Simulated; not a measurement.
In3P2N as one 6-atom ordering (Imm2) on the zincblende lattice, relaxed with r2SCAN. Space group Imm2 (No. 44), orthorhombic; conventional cell a = 3.954 Å, b = 11.955 Å, c = 5.557 Å, 21.89 Å³ an atom. Around N lie 4 In at 2.17–2.27 Å; around In lie 2 N at 2.27 Å and 2 P at 2.55 Å; around P lie 4 In at 2.52–2.56 Å; around In lie 1 N at 2.17 Å and 3 P at 2.52–2.56 Å.

```cif
data_structure
_symmetry_space_group_name_H-M 'Imm2'
_symmetry_Int_Tables_number 44
_cell_length_a 3.9539
_cell_length_b 11.9548
_cell_length_c 5.5570
_cell_angle_alpha 90.000
_cell_angle_beta 90.000
_cell_angle_gamma 90.000
_cell_volume 262.67
loop_
_atom_site_label
_atom_site_type_symbol
_atom_site_symmetry_multiplicity
_atom_site_Wyckoff_symbol
_atom_site_fract_x
_atom_site_fract_y
_atom_site_fract_z
_atom_site_occupancy
N1 N 2 a 0.00000 0.00000 0.00262 1
In1 In 2 b 0.50000 0.00000 0.20236 1
P1 P 4 d 0.00000 0.33634 0.99614 1
In2 In 4 d 0.50000 0.35165 0.27637 1
```

3 runs of the program on this cell differ in the functional (and in the settings that go with it). Levels are in eV from each run's valence top; v1 is the last filled band, c1 the first empty one.

Run A, mean stress +2.2 GPa (compression positive):

| point | v2 | v1 | c1 | c2 |
| --- | --- | --- | --- | --- |
| Γ | -0.44 | -0.37 | 0.00 | 2.89 |
| X | -0.85 | -0.05 | 0.98 | 2.56 |
| F₀ | -2.08 | -1.32 | 1.96 | 2.07 |
| Λ₀ | -0.84 | -0.46 | 0.68 | 2.59 |

Run B, mean stress -0.5 GPa (compression positive):

| point | v2 | v1 | c1 | c2 |
| --- | --- | --- | --- | --- |
| Γ | -0.48 | 0.00 | 0.24 | 3.73 |
| X | -0.96 | -0.05 | 1.63 | 3.37 |
| F₀ | -2.24 | -1.41 | 2.63 | 2.73 |
| Λ₀ | -0.88 | -0.50 | 1.38 | 3.32 |

Run C, mean stress 0.0 GPa (compression positive):

| point | v2 | v1 | c1 | c2 |
| --- | --- | --- | --- | --- |
| Γ | -0.44 | -0.13 | 0.00 | 3.27 |
| X | -0.88 | -0.05 | 1.21 | 2.88 |
| F₀ | -2.17 | -1.37 | 2.21 | 2.36 |
| Λ₀ | -0.88 | -0.48 | 0.95 | 2.92 |

Task: Match the runs to PBE, r2SCAN, HSE06.

Result: A is PBE, B is HSE06, C is r2SCAN. In order of the gap: PBE none (overlap 0.02), r2SCAN 0, HSE06 0.24 eV. The stress vanishes for r2SCAN, which relaxed the cell.

All values are calculated for a non-magnetic cell, which may be hypothetical.

No spin-orbit coupling is included; it can move band edges with weight on the heavy atoms by tenths of an eV.

The stress of a hybrid is loosely converged in these runs.

Gaps or overlaps of about a tenth of an eV are at the limit of these meshes: between the points read a gap can be smaller or closed.

Wall time of the runs with 6 atoms in the input: PBE band structure, 27 s; r2SCAN single point, 34 s; r2SCAN relaxation, 2 min; PBE relaxation, 2.9 min; HSE06 single point, 5.7 min. They ran on 4 threads of AMD EPYC (Zen 3). Launch command: `dft run input.yaml --threads 4 --pin off --max-ram 6451MiB --backend cpu --events-out ev --progress --plain --runs-dir out`. The times give a sense of scale, and aren't a controlled comparison. The hosts were shared, so the times are rough. The program was a development build.
